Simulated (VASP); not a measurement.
**ScBi in VASP 6.6.1, relaxation**

INCAR

```
GGA = PE
LCHARG = .FALSE.
SIGMA = 0.02
ENCUT = 600
MAGMOM = -2 2
PREC = Accurate
LASPH = .TRUE.
NELM = 120
ISMEAR = -1
IBRION = 2
NBANDS = 20
LWAVE = .FALSE.
ISIF = 3
EDIFF = 1E-7
EDIFFG = -5E-3
NSW = 40
LREAL = .FALSE.
ISPIN = 2
```

KPOINTS

```
KPOINTS created by Atomic Simulation Environment
0
Gamma
6 6 6
0 0 0
```

POSCAR

```
Sc Bi
 1.0000000000000000
     0.0000000000000000    3.3390420000000001    3.3390420000000001
     3.3390420000000001    0.0000000000000000    3.3390420000000001
     3.3390420000000001    3.3390420000000001    0.0000000000000000
 Sc  Bi
   1   1
Cartesian
  0.0000000000000000  0.0000000000000000  0.0000000000000000
  3.3390420000000001  3.3390420000000001  3.3390420000000001
```

The recommended PBE PAW datasets give the neutral cell 26 valence electrons.

Command

```
mpirun -np 1 vasp_std
```

Problem. How does this run end, and what does it give?

Solution. It converged. Results: relaxed cell vector lengths 4.268, 4.268, 4.268 Å; relaxed cell volume 54.97 Å³; magnetic moment of the cell 0.00 μB.

OSZICAR

```
N       E                     dE             d eps       ncg     rms          rms(c)
DAV:   1     0.272762437458E+03    0.27276E+03   -0.13628E+04  1288   0.152E+03
DAV:   2     0.770323710082E+01   -0.26506E+03   -0.26203E+03  1280   0.451E+02
DAV:   3    -0.109303488688E+02   -0.18634E+02   -0.18310E+02  1544   0.134E+02
DAV:   4    -0.118642226302E+02   -0.93387E+00   -0.93187E+00  1768   0.312E+01
DAV:   5    -0.119020806590E+02   -0.37858E-01   -0.37856E-01  1892   0.672E+00    0.145E+01
DAV:   6    -0.105609298408E+02    0.13412E+01   -0.49207E+00  1712   0.192E+01    0.476E+00
DAV:   7    -0.107573013147E+02   -0.19637E+00   -0.68537E-01  1648   0.644E+00    0.158E+00
DAV:   8    -0.107550058657E+02    0.22954E-02   -0.31024E-02  1640   0.178E+00    0.701E-01
DAV:   9    -0.107556736194E+02   -0.66775E-03   -0.13849E-02  1556   0.121E+00    0.366E-01
DAV:  10    -0.107558128849E+02   -0.13927E-03   -0.16242E-03  1876   0.436E-01    0.100E-01
...
  15 F= -.11489373E+02 E0= -.11488407E+02  d E =-.187201E-03  mag=     0.0000
       N       E                     dE             d eps       ncg     rms          rms(c)
DAV:   1    -0.114897526972E+02   -0.37919E-03   -0.94063E-03  1312   0.139E+00    0.117E-01
DAV:   2    -0.114894382513E+02    0.31445E-03   -0.66425E-04  1628   0.406E-01    0.345E-02
DAV:   3    -0.114893931075E+02    0.45144E-04   -0.11519E-04  1464   0.124E-01    0.140E-02
DAV:   4    -0.114893871957E+02    0.59118E-05   -0.20502E-05  1808   0.566E-02    0.480E-03
DAV:   5    -0.114893852989E+02    0.18968E-05   -0.18751E-06  1800   0.145E-02    0.114E-03
DAV:   6    -0.114893849619E+02    0.33703E-06   -0.16223E-07   784   0.450E-03    0.554E-04
DAV:   7    -0.114893849584E+02    0.34715E-08   -0.22823E-08   640   0.246E-03
  16 F= -.11489385E+02 E0= -.11488426E+02  d E =-.198676E-03  mag=     0.0000
```

```
ionic step  ΔE (meV/atom)  volume (Å³)  largest force (eV/Å)  pressure (GPa)  electronic steps
         1            0.0        74.46                 0.000           -9.27                15
         2         -363.5        53.58                 0.000            1.52                13
         3         -366.7        54.90                 0.000            0.07                10
         4         -366.6        55.25                 0.000           -0.29                 9
         5         -366.6        55.24                 0.000           -0.28                 6
         6         -366.6        55.21                 0.000           -0.26                 7
         7         -366.6        55.21                 0.000           -0.26                 2
        10         -366.6        55.21                 0.000           -0.25                 4
        11         -366.6        55.20                 0.000           -0.24                 6
        12         -366.6        55.18                 0.000           -0.22                 7
        13         -366.7        55.14                 0.000           -0.18                 7
        14         -366.7        55.06                 0.000           -0.10                 7
        15         -366.7        54.91                 0.000            0.06                 7
        16         -366.7        54.97                 0.000            0.00                 7
```

 The volume moved far on the plane waves of the start cell, so a restart from CONTCAR is due.

On sound settings the PBE relaxation ends at 54.97 Å³.

Time and hardware: the VASP run behind this (2 atoms in its input) took 12 min of wall time on one MPI rank of Intel Xeon Platinum 8488C. The host was shared with other jobs.
